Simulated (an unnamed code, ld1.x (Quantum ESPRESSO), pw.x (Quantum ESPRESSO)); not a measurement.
# From atom to crystal: TM potential for Bi (Z = 83)

```json
{
  "Element": "bismuth",
  "Generator": "ld1.x (Quantum ESPRESSO) 7.5",
  "Type": "norm-conserving Troullier–Martins (Kleinman–Bylander form)",
  "Functional": "PBEsol",
  "Relativity": "scalar-relativistic",
  "Frozen core": "[Xe] 4f14",
  "Valence charge": "15",
  "Reference configuration": "5d10 6s1 6p4",
  "Partial waves": "6s (bound): rc 1.80 bohr; 6p (bound): rc 1.95 bohr; 5d (bound): rc 1.85 bohr",
  "Local potential": "the d channel",
  "Core correction": "a·sin(br)/r model core inside 1.40 bohr"
}
```

Crystal test: bcc Bi in pw.x 7.5, no spin, 12³ k-points, Fermi–Dirac smearing 0.01 Ry, cutoffs 110/440 Ry. The reference is all-electron LAPW (unnamed code) with the same functional, mesh and smearing; V0 and B0 come from Birch–Murnaghan fits to the pressures at five volumes. Errors are pseudo minus all-electron; Δ is the rms difference of the E(V) curves that follow from these fits, minima aligned, over ±6 % about the mean V0. Mesh and smearing are coarse, so the numbers serve the comparison and aren't converged zero-temperature values; the lattice is a test structure that the element need not adopt.

All-electron: a0 = 3.913 Å (V0 = 29.95 Å³/atom), B0 = 59.8 GPa.

Q: How far does the potential miss the all-electron equation of state?

A: mean pressure error (GPa): -7.77. The pressure does not cross zero within the volumes sampled, so no fit is given. This is a poor potential for the solid. Note: ghost states, extra bound levels that the all-electron valence spectrum of the same l lacks: s at -103.7 eV, p at -23.4 eV. A true bound ghost makes a file unfit for plane-wave use.

| V (Å³/atom) | P all-electron (GPa) | P pseudo (GPa) |
| --- | --- | --- |
| 28.533 | 3.25 | -7.34 |
| 29.284 | 1.41 | -7.60 |
| 30.035 | -0.18 | -7.79 |
| 30.786 | -1.55 | -7.92 |
| 31.537 | -2.73 | -8.00 |

Q: At the middle volume, how do free energy and pressure move when the wave cutoff is lowered (ecutrho kept at four times it)?

A:

```tsv
cutoff (Ry)	shift of F (meV/atom)	shift of P (GPa)
50	+426.6	-5.80
66	+131.7	-2.42
88	+15.8	-0.45
```

Input at the middle volume:

```
&control
  calculation='scf', prefix='x', pseudo_dir='./', outdir='./tmp', tstress=.true., disk_io='none'
/
&system
  ibrav=0, nat=1, ntyp=1, ecutwfc=110, ecutrho=440, nbnd=15,
  occupations='smearing', smearing='fd', degauss=0.01
/
&electrons
  conv_thr=1e-09, mixing_beta=0.4, electron_maxstep=70
/
ATOMIC_SPECIES
Bi 1.0 Bi.UPF
CELL_PARAMETERS angstrom
  -1.95819475 1.95819475 1.95819475
  1.95819475 -1.95819475 1.95819475
  1.95819475 1.95819475 -1.95819475
ATOMIC_POSITIONS crystal
Bi 0.0000 0.0000 0.0000
K_POINTS automatic
12 12 12 0 0 0
```

```bash
pw.x < Bi.scf.in > Bi.scf.out
```

Lines of the output:

```
Message from routine setup:
     using ibrav=0 with symmetry is DISCOURAGED, use correct ibrav instead
     lattice parameter (alat)  =       6.4094  a.u.
     unit-cell volume          =     202.6862 (a.u.)^3
     number of electrons       =        15.00
     number of Kohn-Sham states=           15
     kinetic-energy cutoff     =     110.0000  Ry
     charge density cutoff     =     440.0000  Ry
     scf convergence threshold =      1.0E-09
     Exchange-correlation= PBESOL
     number of k points=    72  Fermi-Dirac smearing, width (Ry)=  0.0100
     iteration #  1     ecut=   110.00 Ry     beta= 0.40
     total energy              =    -151.05015723 Ry
     estimated scf accuracy    <      22.70675347 Ry
     iteration #  2     ecut=   110.00 Ry     beta= 0.40
     total energy              =    -158.55758325 Ry
     estimated scf accuracy    <       3.07054560 Ry
     iteration #  3     ecut=   110.00 Ry     beta= 0.40
     total energy              =    -158.75996294 Ry
     estimated scf accuracy    <       0.31151823 Ry
     iteration #  4     ecut=   110.00 Ry     beta= 0.40
     total energy              =    -158.79571221 Ry
     estimated scf accuracy    <       0.02291273 Ry
     iteration #  5     ecut=   110.00 Ry     beta= 0.40
     total energy              =    -158.79517887 Ry
     estimated scf accuracy    <       0.00341915 Ry
     iteration #  6     ecut=   110.00 Ry     beta= 0.40
     total energy              =    -158.79559931 Ry
     estimated scf accuracy    <       0.00012426 Ry
     iteration #  7     ecut=   110.00 Ry     beta= 0.40
     total energy              =    -158.79564436 Ry
     estimated scf accuracy    <       0.00000584 Ry
     iteration #  8     ecut=   110.00 Ry     beta= 0.40
     total energy              =    -158.79564356 Ry
     estimated scf accuracy    <       0.00000208 Ry
     iteration #  9     ecut=   110.00 Ry     beta= 0.40
     total energy              =    -158.79564363 Ry
     estimated scf accuracy    <       0.00000022 Ry
     iteration # 10     ecut=   110.00 Ry     beta= 0.40
     total energy              =    -158.79564370 Ry
     estimated scf accuracy    <       0.00000001 Ry
     iteration # 11     ecut=   110.00 Ry     beta= 0.40
     the Fermi energy is     8.8229 ev
!    total energy              =    -158.79564370 Ry
     estimated scf accuracy    <          7.4E-10 Ry
     smearing contrib. (-TS)   =      -0.00266884 Ry
     The total energy is F=E-TS. E is the sum of the following terms:
     one-electron contribution =     -63.57886887 Ry
     hartree contribution      =      41.22252167 Ry
     xc contribution           =     -25.79776845 Ry
     ewald contribution        =    -110.63885921 Ry
     convergence has been achieved in  11 iterations
          total   stress  (Ry/bohr**3)                   (kbar)     P=      -77.91
     Message from routine punch:
     Nothing written, as per user request (disk_io='none')
```

The run at the middle volume (72 k-points, 11 iterations) took about 66 s on one core of a shared host (Neoverse-V2, 96 threads, 742 GiB, load 23).
